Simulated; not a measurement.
**Two self-consistent states of VO, rocksalt type**

An SCF can end in more than one state. Here VO, rocksalt type, a known structure type filled with other elements, at an estimated volume, is run from each state found earlier: which lies lowest, and what else changes?

All numbers below are computed with an electronic-structure code (DFT, r2SCAN, plane waves, PAW).

## Step 1: The cell

It takes space group Fm-3m (No. 225, cubic). The conventional cell has a = 4.320 Å, b = 4.320 Å, c = 4.320 Å, α = 90.00°, β = 90.00°, γ = 90.00°. V (site symmetry m-3m) has 6 O at 2.16 Å as nearest neighbours. O (site symmetry m-3m) has 6 V at 2.16 Å as nearest neighbours.

Structure file:

```cif
data_structure
_symmetry_space_group_name_H-M 'P 1'
_symmetry_Int_Tables_number 1
_cell_length_a 5.2913
_cell_length_b 5.2913
_cell_length_c 5.2913
_cell_angle_alpha 33.557
_cell_angle_beta 33.557
_cell_angle_gamma 33.557
_cell_volume 40.32
loop_
_atom_site_label
_atom_site_type_symbol
_atom_site_fract_x
_atom_site_fract_y
_atom_site_fract_z
_atom_site_occupancy
V1 V 0.00000 0.00000 0.00000 1
V2 V 0.50000 0.50000 0.50000 1
O1 O 0.25000 0.25000 0.25000 1
O2 O 0.75000 0.75000 0.75000 1
```

The states: A, V1 down, V2 up (collinear spin); B, V1 up, V2 up (collinear spin). Each run reads its own saved solution as saved_state.

## Step 2: State A: the run

input.yaml reads:

```yaml
crystal:
  lattice:
    - [4.32030504, 2.16015252, 2.16015252]
    - [2.16015252, 4.32030504, 2.16015252]
    - [2.16015252, 2.16015252, 4.32030504]
  atoms:
    - { symbol: V, position: [0.0, 0.0, 0.0], spin: 3.0 }
    - { symbol: V, position: [0.5, 0.5, 0.5], spin: 3.0 }
    - { symbol: O, position: [0.25, 0.25, 0.25] }
    - { symbol: O, position: [0.75, 0.75, 0.75] }
  symmetry: { detect: false, time_reversal: true }
kpoints:
  mp_grid: { grid: [7, 7, 7], shift: [0, 0, 0] }
  band_path:
    path:
      - [0.0, 0.0, 0.0]
      - [0.5, 1.0, 0.5]
      - [0.875, 1.25, 0.875]
      - [1.125, 1.125, 0.75]
      - [0.0, 0.0, 0.0]
      - [1.0, 1.0, 1.0]
      - [1.0, 1.25, 0.75]
      - [0.5, 1.0, 0.5]
    npoints: 8
magnetization:
  spin_polarized: true
scf:
  occupations: { method: fermi_dirac }
  lower_state_search: "off"
  max_iter: 200
hamiltonian:
  pseudopotentials: { kind: paw }
  xc: r2scan
basis:
  ecutwfc: 500
  fft_grid_basis: typed
output:
  forces: true
  stress: true
  eigenvalues: true
  bader: true
  populations: true
  elf: true
  write_potential: true
  volumetric_format: npy
  dos:
    e_range: [-12, 8]
    de: 0.05
    projected: { site_lists: { O: [O], V: [V] } }
checkpoint:
  read: saved_state
```

What it wrote (excerpt; [...] marks lines left out):

```text
Warning: RAYON_NUM_THREADS=1 ignored (pool sized by the plan → 1); use --threads N
[...]
Pseudopotentials: kind: paw
Pseudopotential: V, paw, valence charge 13, recommended cutoff 500 eV (meta_gga), V.paw
Pseudopotential: O, paw, valence charge 6, recommended cutoff 500 eV (meta_gga), O.paw
Functional definition: r2SCAN
[...]
Crystal: 4 atoms, lattice volume = 40.319 Å³
Basis set: ecut = 500 eV, 1033 PW (Γ), exchange–correlation on 160×160×160 points (64 copies of the dense FFT grid, shifted against one another)
Bands: 27, of which v1, the nominal top of the filled ones, is band 19 counted from 1 (18 counted from 0)
Symmetry: 1 space group operations
k-points: 172 of 343 (time reversal used)
[...]
Starting moments: Σ|m| = 6 μB on 2 of 4 sites; this step starts from the density that it was given
[...]
SCF iter   1: F=-6974.727495 eV  HF=-6974.310376 eV  |F-HF|=4.17e-1  |Δ(HF+E_count)|=         —  Δρ=1.06e-2 (↑1.06e-2 ↓9.94e-3)  dr2=4.29e-3  dr2_τ=9.97e-3  dr2_m=2.50e-2  M=-0.000 μB ∫|m|=5.458 μB  β_m=0.30  ethr=1.13e-5  ⟨swp⟩=2.0  Hψ=47162  notcnv=0
[...]
spin-set hold released at iteration 6 (settled: charge residual and site-moment steps within their bounds): the magnetisation degrees of freedom join the quasi-Newton model from the next iteration; the mixer history was flushed
[...]
SCF iter   9: F=-6974.752336 eV  HF=-6974.752336 eV  |F-HF|=2.00e-7  |Δ(HF+E_count)|=   2.35e-6  Δρ=1.17e-5 (↑1.17e-5 ↓1.04e-5)  dr2=7.44e-8  dr2_τ=4.49e-9  dr2_m=6.56e-9  M=0.000 μB ∫|m|=5.479 μB  ethr=2.63e-10  ⟨swp⟩=6.0  Hψ=47095  notcnv=0
[...]
WARN: the starting moments were not kept: 1 of 2 ended reversed and 1 kept their direction, counting a site from 0.1 of the cell's largest site moment. The largest reversed, site 0 (counted from 0, in the order of the report's site_moments_mub), started with +3.0 μB and closes at -2.2e0 [...]
SCF converged after 9 iterations
Magnetization: 0.0000 μB (19.0000 up, 19.0000 down)
Absolute magnetization: 5.4711 μB (∫|ρ↑−ρ↓|, with the PAW one-centre terms)
Spin contamination: 2.6879 ħ² per cell (⟨S²⟩ above its minimum at these occupations)
Per-site moments (μB) at R_I (Å): [(-2.1759289727597246, 0.8910629144999999), (2.175932562300692, 0.8910629145000001), (8.474620300230379e-6, 0.8910629145000001), (8.475680559147807e-6, 0.8910629144999999)]
Free energy (F): -6974.752336 eV
[...]
E sigma→0 (E₀):  -6974.752107 eV
Entropy (-TS):   -0.000459 eV (-0.115 meV/atom)
Fermi energy:    16.340270 eV
[...]
--- Forces (eV/Å), atoms counted from 1 ---
  atom   1  V      0.00000003    -0.00000002    -0.00000002
  atom   2  V      0.00000008     0.00000005     0.00000003
  atom   3  O      0.00001992     0.00000407    -0.00000030
  atom   4  O     -0.00001987    -0.00000406     0.00000031
[...]
--- Stress (GPa, compression-positive) ---
       -0.938323      -6.247127      -6.247129
       -6.247099      -0.938318      -6.247048
       -6.247086      -6.247028      -0.938319
  P = ⅓ Tr σ = -0.9383 GPa (-9.383 kbar)
--- Band table (eV; the first three rows and the last of 344) ---
[... band rows left out ...]
[...]
--- Löwdin populations: 4 sites ---
  site symbol       q [e]    m [muB]
     0      V     12.0289    -2.7563
     1      V     12.0289     2.7563
     2      O      6.8932     0.0000
     3      O      6.8932     0.0000
  spilling = 0.004098 (of n_electrons = 38.000000)
--- Bader charges: 4 sites ---
  site symbol  charge [e]  shift [e]    m [muB]
     0      V      1.4591     0.0027    -2.5631
     1      V      1.4591     0.0027     2.5630
     2      O     -1.4591     0.0027     0.0000
     3      O     -1.4591     0.0027     0.0000
  estimated error of the sums over rays = 4.1e-4 e
```

Run time: 81 s. Hardware: 1 thread of an x86-64 CPU, shared host; peak memory 0.99 GiB.

## Step 3: State A: levels and charges

States per cell by energy window, from dos.tsv and pdos.tsv (tetrahedra; eV from the Fermi level):

```
from    to  total    up  down   O p   V d
-9.0  -8.0   3.05  1.52  1.52  2.35  0.37
-8.0  -7.0   4.95  2.47  2.47  3.97  0.85
-7.0  -6.0   3.31  1.65  1.65  2.84  0.40
-6.0  -5.0   0.17  0.08  0.08  0.16  0.01
-5.0  -4.0   0.00  0.00  0.00  0.00  0.00
-4.0  -3.0   0.13  0.06  0.06  0.01  0.12
-3.0  -2.0   1.72  0.86  0.86  0.15  1.54
-2.0  -1.0   2.71  1.36  1.36  0.24  2.45
-1.0   0.0   1.45  0.72  0.72  0.10  1.33
 0.0   1.0   0.27  0.13  0.13  0.01  0.24
 1.0   2.0   5.30  2.65  2.65  0.31  4.59
```

On the mesh the valence top lies at -0.81 eV and the conduction bottom at 0.57 eV on this scale. The bands computed are complete only to about 2.9 eV above the Fermi level.

Gathered by element (positive charge: electrons given up): Löwdin charges also hold the electrons that the projection spills.

```
element  atoms  Bader charge (e)  Bader volume (Å³)  Löwdin charge (e)  Bader moment, size (μB)
      V      2             +1.46                9.3              +0.97                     2.56
      O      2             -1.46               10.8              -0.89                     0.00
```

Löwdin charges rest on a small set of atomic orbitals that misses 0.4 % of the electrons, so they need not add up to the cell's charge and can differ from Bader's even in sign.

The main site moments: V1 down, V2 up.

## Step 4: State B: the run

Changes to input.yaml since step 2:

```diff
@@ -10,16 +10,4 @@
     - { symbol: O, position: [0.75, 0.75, 0.75] }
-  symmetry: { detect: false, time_reversal: true }
 kpoints:
   mp_grid: { grid: [7, 7, 7], shift: [0, 0, 0] }
-  band_path:
-    path:
-      - [0.0, 0.0, 0.0]
-      - [0.5, 1.0, 0.5]
-      - [0.875, 1.25, 0.875]
-      - [1.125, 1.125, 0.75]
-      - [0.0, 0.0, 0.0]
-      - [1.0, 1.0, 1.0]
-      - [1.0, 1.25, 0.75]
-      - [0.5, 1.0, 0.5]
-    npoints: 8
 magnetization:
```

What it wrote (excerpt; [...] marks lines left out):

```text
Warning: RAYON_NUM_THREADS=1 ignored (pool sized by the plan → 1); use --threads N
[...]
[... 4 set-up lines as earlier in the session ...]
[...]
Crystal: 4 atoms, lattice volume = 40.319 Å³
Basis set: ecut = 500 eV, 1033 PW (Γ), exchange–correlation on 160×160×160 points (64 copies of the dense FFT grid, shifted against one another)
Bands: 27, of which v1, the nominal top of the filled ones, is band 19 counted from 1 (18 counted from 0)
Symmetry: 24 space group operations
Space group: Fm-3m (ITA 225), of the structure as read, at distance tolerance 3.4e-5 Å
Magnetic group: BNS 225.116 (UNI 1618), of the structure as read, at distance tolerance 3.4e-5 Å
k-points: 44 of 343
[...]
  atom   2  V      0.00000000     0.00000000    -0.00000000
  atom   3  O      0.00000000     0.00000000    -0.00000000
  atom   4  O      0.00000000     0.00000000    -0.00000000
[...]
--- Stress (GPa, compression-positive) ---
        4.058313      -0.022328      -0.022328
       -0.022328       4.058313      -0.022328
       -0.022328      -0.022328       4.058313
  P = ⅓ Tr σ = 4.0583 GPa (40.583 kbar)
--- Band table (eV; the first three rows and the last of 88) ---
[... band rows left out ...]
[...]
--- Löwdin populations: 4 sites ---
  site symbol       q [e]    m [muB]
     0      V     12.0229     2.7486
     1      V     12.0229     2.7486
     2      O      6.8992     0.0919
     3      O      6.8992     0.0919
  spilling = 0.004096 (of n_electrons = 38.000000)
--- Bader charges: 4 sites ---
  site symbol  charge [e]  shift [e]    m [muB]
     0      V      1.4491     0.0027     2.5811
     1      V      1.4491     0.0027     2.5811
     2      O     -1.4491     0.0027     0.2636
     3      O     -1.4491     0.0027     0.2636
  estimated error of the sums over rays = 3.9e-4 e
```

It took 26 s on 1 thread of an x86-64 CPU, shared host; peak memory 0.73 GiB.

## Step 5: State B: levels and charges

Counts of states in windows (eV from the Fermi level; tetrahedra), total and projected:

```
from    to  total    up  down   O p   V d
-8.0  -7.0   2.94  1.65  1.29  2.34  0.42
-7.0  -6.0   5.68  2.52  3.15  4.72  0.84
-6.0  -5.0   0.93  0.19  0.74  0.84  0.07
-5.0  -4.0   0.00  0.00  0.00  0.00  0.00
-4.0  -3.0   0.17  0.17  0.00  0.01  0.15
-3.0  -2.0   0.71  0.71  0.00  0.06  0.64
-2.0  -1.0   1.50  1.50  0.00  0.14  1.35
-1.0   0.0   3.73  3.62  0.11  0.26  3.44
 0.0   1.0   0.52  0.05  0.47  0.02  0.48
 1.0   2.0   2.25  1.29  0.96  0.10  1.96
```

The bands computed are complete only to about 2.7 eV above the Fermi level.

By element, from the tables in the log (a charge is positive for electrons lost): Löwdin charges also hold the electrons that the projection spills.

```
element  atoms  Bader charge (e)  Bader volume (Å³)  Löwdin charge (e)  Bader moment, size (μB)
      V      2             +1.45                9.4              +0.98                     2.58
      O      2             -1.45               10.8              -0.90                     0.26
```

The Löwdin projection spills 0.4 % of the electrons and depends on the orbitals chosen; where it disagrees with Bader's partition, neither is an observable.

The main site moments: V1 up, V2 up.

## Step 6: The states side by side

```
state  free energy (meV/atom)  largest site moment (μB)  size of the net moment (μB/cell)  gap (eV)  pressure (GPa)  largest force (eV/Å)  SCF cycles
    A                     0.0                      2.18                              0.00      1.38            -0.9                  0.00           9
    B                   160.9                      2.19                              5.69     metal             4.1                  0.00          10
```

**Reading.** State A lies lowest, 160.9 meV per atom under state B. They differ in kind: A is gapped, B is a metal. At the same volume their pressures differ by 5.0 GPa. Every run converged, so convergence alone does not show that a state is the lowest.

Limits of this run: a 3d oxide or halide that comes out metallic without a U or exact exchange, which may be an insulator in nature; the k mesh is coarse for a cell without a gap.
